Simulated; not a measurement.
Method: DFT PBE, scalar-relativistic, plane waves, PAW. All cells share a 420 eV cutoff and Γ-centred k meshes spaced at most about 0.3 Å⁻¹ (about 0.25 or finer for metals, 2π included). No spin polarisation.

Each guess is relaxed in cell and atoms at zero pressure, on a coarse mesh first where it starts far from rest and then on a converged one. The steps can't lower the symmetry of the start, but it can rise. Energies are static (0 K, no zero-point motion).

Two unrelaxed guesses for Sn2TeO3:

A.

Space group P-4m2 (No. 115). a = 3.621 Å, b = 3.621 Å, c = 8.045 Å, α = 90.00°, β = 90.00°, γ = 90.00°
| atom | site | symmetry | x | y | z |
| --- | --- | --- | --- | --- | --- |
| Sn | 2g | 2mm. | 0.5000 | 0.0000 | 0.7399 |
| Te | 1b | -4m2 | 0.5000 | 0.5000 | 0.0000 |
| O | 2g | 2mm. | 0.5000 | 0.0000 | 0.3835 |
| O | 1a | -4m2 | 0.0000 | 0.0000 | 0.0000 |

B.

Space group P4/mmm (No. 123). a = 3.554 Å, b = 3.554 Å, c = 11.252 Å, α = 90.00°, β = 90.00°, γ = 90.00°
| atom | site | symmetry | x | y | z |
| --- | --- | --- | --- | --- | --- |
| Sn | 2g | 4mm | 0.0000 | 0.0000 | 0.3334 |
| Te | 1a | 4/mmm | 0.0000 | 0.0000 | 0.0000 |
| O | 2h | 4mm | 0.5000 | 0.5000 | 0.1787 |
| O | 1d | 4/mmm | 0.5000 | 0.5000 | 0.5000 |

Question: Where do they end, and which end is lower?

Answer: A ends lower, by 0.34 eV/atom. A: P-4m2 at 17.6 Å³/atom → P-4m2 at 18.2 Å³/atom; B: P4/mmm at 23.7 Å³/atom → P4/mmm at 19.7 Å³/atom. Counting O or Te atoms around Sn (for each partner element, those within 1.25 times its shortest distance or 1.15 times the sum of covalent radii, where it is the nearest in units of that sum or under 1.3; a plus sign parts groups by distance over the sum of covalent radii), the end of A has Sn 1+4 and the end of B has Sn 4+4. The end of B holds Te–Te nets (shortest 3.00 Å); in the end of A the shortest Te–Te distance is 3.37 Å, near bonding range too. End of A. Conventional cell: a = 3.371 Å, c = 9.631 Å. Around Sn lie 1 O at 2.16 Å and 4 O at 2.46 Å; Te is surrounded by 4 O at 2.38 Å; around O on a site of symmetry 2mm lie 1 Sn at 2.16 Å, 4 Sn at 2.46 Å and 4 O at 2.84 Å; 1 more site not described. End of B. Conventional cell: a = 3.003 Å, c = 13.071 Å. Around Sn lie 4 O at 2.32 Å and 4 O at 2.73 Å; Te is surrounded by 4 Te at 3.00 Å; O on a site of symmetry 4mm has 4 Sn at 2.32 Å, 1 O at 2.66 Å and 4 O at 3.00 Å; 1 more site not described.

Ends held by symmetry can be saddle points. Weakly bound directions are ill-defined at this level, which has no dispersion term (P-4m2, P4/mmm), and this can change margins and order among such cells. Spin–orbit coupling, which can matter for Te, is left out.
